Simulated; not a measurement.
Below is a relaxed structure of Cd4Te3Se. The cell was found from a structure generator's guess, not taken from experiment.

Theory: DFT PBE, scalar-relativistic, plane waves, PAW. Cutoff 420 eV, Γ-centred mesh, Gaussian smearing, no spin polarisation.

```yaml
crystal:
  lattice:
    - [4.60967, 0.00000, 0.00000]
    - [0.00000, 4.60886, 6.50603]
    - [0.00000, -4.60886, 6.50603]
  atoms:
    - { symbol: Cd, position: [0.00000, 0.48524, 0.00619] }
    - { symbol: Cd, position: [0.00000, 0.00619, 0.48524] }
    - { symbol: Cd, position: [0.50000, 0.00863, 0.00863] }
    - { symbol: Cd, position: [0.50000, 0.49970, 0.49970] }
    - { symbol: Te, position: [0.00000, 0.62631, 0.62631] }
    - { symbol: Te, position: [0.50000, 0.62628, 0.12354] }
    - { symbol: Te, position: [0.50000, 0.12354, 0.62628] }
    - { symbol: Se, position: [0.00000, 0.12410, 0.12410] }
```

Energies over the elements count from the elements' standard structures at the same level, with no fitted energy shifts.

Question: What space group does it have?

Answer: Amm2 (No. 38), with Te and Se ordered on zinc blende sites. Conventional cell: a = 4.610 Å, b = 9.218 Å, c = 13.012 Å. Around Cd on a site of symmetry m lie 1 Se at 2.72 Å and 3 Te at 2.85–2.86 Å; Cd on a site of symmetry mm2 has 2 Se at 2.75 Å and 2 Te at 2.88 Å; Te on a site of symmetry mm2 has 4 Cd at 2.83–2.86 Å; Se is surrounded by 4 Cd at 2.72–2.75 Å; 2 more sites not described.

Question: What is its formation energy per atom?

Answer: −0.495 eV/atom. A negative formation energy is needed for stability but isn't enough: competing phases decide.

Question: Is it a metal?

Answer: No, the gap on the 8×6×6 mesh is 0.33 eV.

The last run used an 8×6×6 mesh (in the run's order of axes) for its 8-atom cell and Gaussian smearing of 0.02 eV. Spin–orbit coupling, which can matter for Te, is left out. Kohn–Sham gaps at this level usually fall short of measured ones. The missing spin–orbit coupling can work the other way here. The reference forms of Se and Te are held partly by dispersion forces, which this level lacks. Small gaps are read on the mesh alone, and bands can cross between its points. A later test with randomly moved atoms came back to the same energy, though modes that don't fit the test's cell weren't probed.

Wall time of the runs with 8 atoms in the input, where recorded: PBE single point, 1.8 s; PBE cell relaxation, 37 s. They ran on 4 threads of AMD EPYC 9R45 (Zen 5). Launch command: `dft run input.yaml --threads 4 --pin off --max-ram 8192MiB --backend cpu --events-out ev --progress --plain --runs-dir out`. Each time covers all that its run computed. The hosts were shared, so the times are rough. The program was a development build.
